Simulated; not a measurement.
# Sn started on a Mg site and an O vacancy, 6.32 Å apart on the ideal sites in rocksalt MgO, 63 atoms, charge 0

All numbers come from an electronic-structure code (PAW, plane waves, no spin–orbit coupling) at the single k point (¼, ¼, ¼) without its symmetry partners. The atoms were relaxed with PBEsol in a fixed cell; other functionals are single points on those atoms unless said otherwise. The valence top and gap of the host come from its small cell on a dense mesh, with the band extrema sought between the mesh points, lined up by the mean potential, PBEsol gap 4.62 eV, HSE06 gap 6.46 eV.

Cell: a = 8.429 Å, b = 8.429 Å, c = 8.429 Å, α = 90.00°, β = 90.00°, γ = 90.00°.

Nearest atoms after relaxation, from the placed atom (for vacancies from the middle of the vacant sites): O at 2.28 Å, O at 2.28 Å, O at 2.28 Å, O at 2.28 Å, O at 2.28 Å, O at 2.28 Å, Mg at 3.03 Å, Mg at 3.03 Å.

Chemical potentials μ are those of reference phases of the elements at zero temperature by the same functional (the usual solids, diamond for C, grey Sn, and the molecules H2, N2, O2, F2, Cl2, Br2 and S8).

| functional | E(defect) − E(host) − Σ nμ + q·E_VBM (eV) | monopole (eV) | alignment (eV) | formation energy at E_F = VBM (eV) | moment (μB) | wall time, shared host |
| --- | --- | --- | --- | --- | --- | --- |
| PBEsol | 13.17 | 0.00 | 0.00 | 13.17 | 0 (no spin) | 24 s on 8 threads of Platinum 8488C (relaxation) |
| HSE06 | 14.19 | 0.00 | 0.00 | 14.19 | 0 (no spin) | 120 s on 8 threads of Platinum 8488C |

HSE06 one-electron levels near the gap (the ten most localised at most), from the host's valence top:

| level (eV) | spin | filling | atoms sharing it | element of the atom with most weight |
| --- | --- | --- | --- | --- |
| -0.25 | both | 2.00 | 32.6 | spread |
| -0.24 | both | 2.00 | 32.0 | spread |
| 3.16 | both | 2.00 | 12.7 | Mg |
| 3.76 | both | 2.00 | 6.8 | Sn |

All elements are taken at their own reference at once; growth conditions shift these energies, within the limits that competing phases set.

One k point and a cell of this size can leave errors of several tenths of an eV in such numbers.

Hardware used for the timed runs behind this: 7 to 8 threads of Intel Xeon Platinum 8488C (where recorded). Some machines were shared, and the program was a development build.
